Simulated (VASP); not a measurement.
# Bi, density of states: which settings are enough?

Bi, C2/m (no. 12), 2 atoms in the cell. LDA; PAW potentials Bi_d (LDA set). VASP 6.6.1.

Wanted: density of states by 0.5 eV bins within 20 %; centre of the states within 12 eV below the valence top within 0.1 eV; states at the Fermi level within 20 %.

What the run is for: density of states.

Caution: the series after EDIFF ran at its loose choice, so their scatter is partly unfinished convergence.

Centre of the states within 12 eV below the valence top: counted from the Fermi level.

POSCAR:
```
Bi
1.0
    3.4885980000     -3.1325780000      0.0000000000
    3.4885980000      3.1325780000      0.0000000000
   -1.2602350000      0.0000000000      3.1135500000
Bi
2
Direct
    0.7530610000      0.7530610000      0.8573820000
    0.2469390000      0.2469390000      0.1426180000
```

The series start from Plane-wave cutoff (eV): 280; k-point mesh: 8 × 8 × 12; Energy points (NEDOS): 2001; Occupations for the DOS: ISMEAR=-5; Electronic threshold (eV): 1e-6; Precision mode (PREC): Accurate. Each series keeps the choices made before it, and each single choice may use up half of a tolerance. Times cover all steps of a run.

## Plane-wave cutoff (eV)

| Plane-wave cutoff (eV) | Density of states by 0.5 eV bins, largest deviation against the largest value | Centre of the states within 12 eV below the valence top (eV) | States at the Fermi level (states/eV/atom) | Time (s) |
|---|---|---|---|---|
| 200 | 0.46 % | -5.27 | 0.6936 | 15 |
| 240 | 0.051 % | -5.27 | 0.6927 | 16 |
| 280 | 0.051 % | -5.27 | 0.6927 | 35 |
| 320 | 0.03 % | -5.27 | 0.6927 | 28 |
| 390 | 0.01 % | -5.27 | 0.6926 | 38 |
| 490 (reference) | 0 % | -5.27 | 0.6926 | 47 |

Chosen: 200, the loosest value from which every tighter one stays within half of the tolerance.

## k-point mesh

| k-point mesh | Density of states by 0.5 eV bins, largest deviation against the largest value | Centre of the states within 12 eV below the valence top (eV) | States at the Fermi level (states/eV/atom) | Time (s) |
|---|---|---|---|---|
| 4 × 4 × 5 | 18 % | -5.36 | 0.6344 | 8.0 |
| 4 × 4 × 6 | 21 % | -5.35 | 0.604 | 7.6 |
| 5 × 5 × 8 | 14 % | -5.30 | 0.6505 | 8.2 |
| 7 × 7 × 10 | 8.2 % | -5.28 | 0.5912 | 11 |
| 8 × 8 × 12 | 7.2 % | -5.27 | 0.6936 | 15 |
| 10 × 10 × 14 | 2.9 % | -5.26 | 0.6038 | 17 |
| 12 × 12 × 17 | 1.3 % | -5.26 | 0.5831 | 25 |
| 14 × 14 × 21 (reference) | 0 % | -5.25 | 0.5738 | 38 |

Chosen: 10 × 10 × 14.

## Energy points (NEDOS)

| Energy points (NEDOS) | Density of states by 0.5 eV bins, largest deviation against the largest value | Centre of the states within 12 eV below the valence top (eV) | States at the Fermi level (states/eV/atom) | Time (s) |
|---|---|---|---|---|
| 301 | 0.69 % | -5.28 | 0.612 | 17 |
| 501 | 0.13 % | -5.24 | 0.5991 | 17 |
| 1001 | 0.061 % | -5.26 | 0.6035 | 17 |
| 2001 | 0.01 % | -5.26 | 0.6038 | 17 |
| 4001 (reference) | 0 % | -5.26 | 0.6037 | 17 |

Chosen: 301.

## Occupations for the DOS

| Occupations for the DOS | Density of states by 0.5 eV bins, largest deviation against the largest value | Centre of the states within 12 eV below the valence top (eV) | States at the Fermi level (states/eV/atom) | Time (s) |
|---|---|---|---|---|
| ISMEAR=-5 | 0 % | -5.28 | 0.612 | 17 |
| ISMEAR=-4 | 0 % | -5.28 | 0.612 | 18 |
| ISMEAR=0 SIGMA=0.05 | 12 % | -5.23 | 0.5804 | 18 |
| ISMEAR=0 SIGMA=0.1 | 12 % | -5.23 | 0.5847 | 19 |
| ISMEAR=-15 SIGMA=0.025 | 0.021 % | -5.28 | 0.6119 | 20 |
| ISMEAR=1 SIGMA=0.1 | 13 % | -5.23 | 0.5892 | 18 |

Chosen: ISMEAR=-5; no other choice that stays within half of the tolerance saves 30 % of the time.

## Electronic threshold (eV)

| Electronic threshold (eV) | Density of states by 0.5 eV bins, largest deviation against the largest value | Centre of the states within 12 eV below the valence top (eV) | States at the Fermi level (states/eV/atom) | Time (s) |
|---|---|---|---|---|
| 0.001 | 0.1 % | -5.28 | 0.6144 | 16 |
| 0.0001 | 0.1 % | -5.28 | 0.6108 | 17 |
| 1e-5 | 0.1 % | -5.28 | 0.6116 | 17 |
| 1e-6 (reference) | 0 % | -5.28 | 0.612 | 17 |

Chosen: 0.001.

## Precision mode (PREC)

| Precision mode (PREC) | Density of states by 0.5 eV bins, largest deviation against the largest value | Centre of the states within 12 eV below the valence top (eV) | States at the Fermi level (states/eV/atom) | Time (s) |
|---|---|---|---|---|
| Normal | 0.021 % | -5.28 | 0.6145 | 11 |
| Accurate (reference) | 0 % | -5.28 | 0.6144 | 16 |

Chosen: Normal.

## All choices together

| Input | Density of states by 0.5 eV bins, largest deviation against the largest value | Centre of the states within 12 eV below the valence top (eV) | States at the Fermi level (states/eV/atom) | Time (s) |
|---|---|---|---|---|
| the program's defaults in the DOS step but for cutoff and precision (naive) | 33 % | -5.21 | 0.5686 | 15 |
| chosen settings | 3 % | -5.28 | 0.6145 | 11 |
| reference settings throughout | 0 % | -5.25 | 0.5739 | 158 |

The tolerance is met.

## The input

INCAR.step1:
```
GGA = CA
ISMEAR = 1
SIGMA = 0.1
LWAVE = False
LCHARG = True
NBANDS = 31
PREC = Normal
LASPH = True
LREAL = False
ALGO = Normal
EDIFF = 0.001
NELM = 120
GGA_COMPAT = False
ENCUT = 200
KPAR = 8
```

INCAR.step2:
```
GGA = CA
ISMEAR = -5
LWAVE = False
LCHARG = False
NBANDS = 31
PREC = Normal
LASPH = True
LREAL = False
ALGO = Normal
EDIFF = 0.001
NELM = 120
GGA_COMPAT = False
ENCUT = 200
NEDOS = 301
LORBIT = 11
EMIN = -10.5588
EMAX = 14.4412
ICHARG = 11
KPAR = 8
```

KPOINTS.step1:
```
k-points
0
Gamma
  7 7 10
```

KPOINTS.step2:
```
Automatic mesh
0
Gamma
  10 10 14
  0 0 0
```

Commands (each step's output is kept before the next begins):
```
cat potpaw_LDA.64/Bi_d/POTCAR > POTCAR
cp INCAR.step1 INCAR
cp KPOINTS.step1 KPOINTS
mpirun -np 8 vasp_std > vasp.out
cp INCAR.step2 INCAR
cp KPOINTS.step2 KPOINTS
mpirun -np 8 vasp_std > vasp.out
```

Limits: Spin-orbit coupling is off, though it shifts bands of the heavy elements by a tenth of an eV or more; the window of 12 eV cuts through a band, so the centre of the states depends on that edge.

The chosen input took VASP 6.6.1 11 s on 8 cores (Intel Xeon Platinum 8259CL @ 2.50GHz (Skylake/Cascade Lake)), a shared host.
